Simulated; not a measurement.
# Th2N3 (La2O3 type): zero-pressure volume and bulk modulus with PBEsol

An exercise on one series of results from a longer session: the logs are not shown, and one member is left open.

Method: DFT PBEsol, scalar-relativistic, plane waves, PAW.

7 further runs of the same task are left out: 7 set aside as unsound or not needed.

**The structure to begin with**

The structure is trigonal, space group P-3m1 (No. 164). Conventional cell: a = 3.904 Å, b = 3.904 Å, c = 6.127 Å, α = 90.00°, β = 90.00°, γ = 120.00°. Around Th (site symmetry 3m) lie 7 N at 2.35 to 2.72 Å. Around N (site symmetry -3m) lie 6 Th at 2.72 Å. N (site symmetry 3m) has 4 Th at 2.35 to 2.41 Å as nearest neighbours.

Structure file:

```
CELL_PARAMETERS angstrom
3.90372 0.00000 0.00000
-1.95186 3.38072 0.00000
0.00000 0.00000 6.12701
ATOMIC_POSITIONS crystal
Th 0.33333 0.66667 0.24857
Th 0.66667 0.33333 0.75143
N 0.00000 0.00000 0.00000
N 0.33333 0.66667 0.64190
N 0.66667 0.33333 0.35810
```

At PBE, an earlier run found 1.38 GPa for this cell of 16.172 Å³/atom (8×8×4 mesh), no gap.

The first run:

The input, input.yaml:

```yaml
crystal:
  lattice:
    - [3.9037188393, 0.0, 0.0]
    - [-1.9518594196, 3.3807196841, 0.0]
    - [0.0, 0.0, 6.1270119815]
  atoms:
    - { symbol: Th, position: [0.3333333333, 0.6666666667, 0.2485745887] }
    - { symbol: Th, position: [0.6666666667, 0.3333333333, 0.7514254113] }
    - { symbol: "N", position: [0.0, 0.0, 0.0] }
    - { symbol: "N", position: [0.3333333333, 0.6666666667, 0.6418970287] }
    - { symbol: "N", position: [0.6666666667, 0.3333333333, 0.3581029713] }
basis:
  ecutwfc: 420
  ecutrho_ratio: 4
kpoints:
  mp_grid: { grid: [8, 8, 4] }
hamiltonian:
  xc: pbesol
scf:
  occupations: { method: gaussian, width: 0.05 }
output:
  forces: true
  stress: true
  eigenvalues: true
relax:
  f_tol: 0.02
  max_steps: 40
  cell: { stress_tol: 0.2, fix: [volume] }
```

Launch:

```console
$ dft run input.yaml --threads 8 --pin off --max-ram 12288MiB --backend cpu --events-out ev --progress --plain --runs-dir out
```

Steps of the session up to this table: At the given cell; Stepping to 15.779 Å³/atom; Volume × 0.98 of the new zero; Volume × 1.02 of the new zero; Volume × 1.04 of the new zero; Volume × 1.06 of the new zero.

One table of the session follows, with a row left open; its other results are not shown here.

```
volume (Å³/atom)  energy (meV/atom)  pressure (GPa)
          15.463               3.29            3.30
          15.779               0.00            0.04
          16.094                  ?               ?
          16.410              11.40           -5.68
          16.725              25.09           -8.12
```

Estimate the missing values for volume (Å³/atom) = 16.094.

Worked estimate for «energy (meV/atom)». A straight line through the neighbours (15.779, 0.00) and (16.410, 11.40) gives 0.00 + (11.40 − 0.00) × (16.094 − 15.779) / (16.410 − 15.779) = 5.69; a parabola fitted to 4 rows on both sides gives 2.86.

The run gave: energy (meV/atom): 2.89; pressure (GPa): -2.97. In «energy (meV/atom)» the line misses by +2.80 and the parabola by -0.03.

volume (Å³/atom), energy (meV/atom) and a bar:
```
    15.46        3.3 ####
    15.78        0.0 
    16.09        2.9 ###
    16.41       11.4 ##############
    16.73       25.1 ##############################
```

To keep in mind: Spin–orbit coupling is left out, though the cell holds Th; in elements this heavy it can shift levels and gaps by tenths of an eV.

Wall-clock times with 5 atoms in the input, where recorded: PBEsol fixed-volume relaxation (6 runs), 3.7 to 4.5 s each; PBE fixed-volume relaxation, 5.4 s. They ran on 8 threads of Arm Neoverse V1. The times give a sense of scale, and aren't a controlled comparison. The hosts were shared, so the times are rough. The program was a development build.
